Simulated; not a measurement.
Molecular dynamics on a 1×1×1 supercell (4 atoms) of CuGaSe2 (ordering on zincblende), relaxed with r2SCAN. Forces come from PBE: a Langevin thermostat at fixed volume, 200 K, steps of 1 fs. Computed, non-magnetic; the trajectory is short and the cell small, so nothing here is a converged average. The structure comes from a prototype and may be hypothetical.

```yaml
crystal:
  lattice:
    - [1.9929229826, 1.1506146205, 6.413761031]
    - [-1.9929229826, 1.1506146205, 6.413761031]
    - [0.0, -2.3012292409, 6.413761031]
  atoms:
    - { symbol: Cu, position: [1.0083448973, 0.0083448973, 0.0083448973] }
    - { symbol: Ga, position: [0.4918657309, 0.4918657309, 0.4918657309] }
    - { symbol: Se, position: [0.370566354, 0.370566354, 0.370566354] }
    - { symbol: Se, position: [0.8792230178, 0.8792230178, 0.8792230178] }
kpoints:
  mp_grid: { grid: [4, 4, 4] }
hamiltonian:
  xc: pbe
scf:
  occupations: { method: fermi_dirac, width: 0.02 }
md:
  ensemble: nvt_langevin
  temperature: 200
  timestep: 1.0
  n_steps: 40
  initial_velocities: maxwell_boltzmann
  seed: 8187
```

Command: `dft run input.yaml --threads 4 --pin off --max-ram 3686MiB --backend cpu --events-out ev --progress --plain --runs-dir out`.

Q: It ran on 4 threads of Arm Neoverse V1, on a shared host, load about 1.0 per core. About how long did it take, and what peak of host memory did it reach?

A: About 87 s, with a peak of 0.5 GiB.

| step | t (fs) | T (K) | free energy F from step 0 (meV/atom) | kinetic energy (meV/atom) | largest force (eV/Å) |
| --- | --- | --- | --- | --- | --- |
| 0 | 0 | 150 | 0.0 | 19.4 | 0.32 |
| 1 | 1 | 146 | -0.1 | 18.9 | 0.31 |
| 2 | 2 | 134 | -0.1 | 17.3 | 0.30 |
| 3 | 3 | 156 | -0.1 | 20.1 | 0.30 |
| 4 | 4 | 155 | 0.0 | 20.0 | 0.31 |
| 5 | 5 | 154 | 0.0 | 19.9 | 0.32 |
| 6 | 6 | 127 | 0.1 | 16.4 | 0.33 |
| 7 | 7 | 110 | 0.2 | 14.2 | 0.33 |
| 8 | 8 | 112 | 0.3 | 14.5 | 0.34 |
| 9 | 9 | 127 | 0.4 | 16.4 | 0.34 |
| 10 | 10 | 111 | 0.5 | 14.3 | 0.35 |
| 11 | 11 | 139 | 0.6 | 17.9 | 0.35 |
| 12 | 12 | 152 | 0.8 | 19.6 | 0.35 |
| 13 | 13 | 162 | 0.9 | 21.0 | 0.35 |
| 14 | 14 | 183 | 1.0 | 23.6 | 0.35 |
| 15 | 15 | 221 | 1.2 | 28.6 | 0.35 |
| 16 | 16 | 218 | 1.4 | 28.1 | 0.35 |
| 17 | 17 | 208 | 1.6 | 26.9 | 0.35 |
| 18 | 18 | 220 | 1.8 | 28.4 | 0.35 |
| 19 | 19 | 231 | 2.1 | 29.9 | 0.35 |
| 20 | 20 | 226 | 2.4 | 29.3 | 0.36 |
| 21 | 21 | 237 | 2.7 | 30.6 | 0.37 |
| 22 | 22 | 202 | 3.1 | 26.1 | 0.38 |
| 23 | 23 | 187 | 3.4 | 24.2 | 0.38 |
| 24 | 24 | 185 | 3.7 | 23.9 | 0.39 |
| 25 | 25 | 206 | 4.0 | 26.6 | 0.39 |
| 26 | 26 | 201 | 4.3 | 26.0 | 0.40 |
| 27 | 27 | 211 | 4.7 | 27.3 | 0.41 |
| 28 | 28 | 209 | 5.1 | 27.0 | 0.42 |
| 29 | 29 | 205 | 5.5 | 26.5 | 0.43 |
| 30 | 30 | 209 | 5.9 | 27.0 | 0.43 |
| 31 | 31 | 202 | 6.4 | 26.1 | 0.44 |
| 32 | 32 | 220 | 6.9 | 28.5 | 0.45 |
| 33 | 33 | 218 | 7.3 | 28.2 | 0.45 |
| 34 | 34 | 188 | 7.6 | 24.3 | 0.46 |
| 35 | 35 | 190 | 7.9 | 24.5 | 0.47 |
| 36 | 36 | 197 | 8.2 | 25.5 | 0.48 |
| 37 | 37 | 219 | 8.6 | 28.3 | 0.50 |
| 38 | 38 | 233 | 9.0 | 30.1 | 0.52 |
| 39 | 39 | 199 | 9.4 | 25.7 | 0.54 |
| 40 | 40 | 193 | 9.8 | 25.0 | 0.56 |

The temperature starts at 150 K, is lowest at step 7 (110 K, 7 fs) and ends at 193 K. The first value is 3/4 of the setting, since velocities are drawn without the motion of the centre of mass and T is counted over all atoms. By the last step the atoms have moved 0.09 Å in the root mean square, the drift of the whole cell taken out, 0.10 Å at most.

Positions (Å) and forces (eV/Å) at step 40:
```
Cu   2.064   1.203   6.620    -0.068  -0.364  -0.124
Ga  -0.083  -0.005   9.506     0.025  -0.080  -0.550
Se   0.058  -0.002   7.100    -0.033   0.349   0.152
Se  -0.081  -0.024  16.848     0.076   0.095   0.522
```
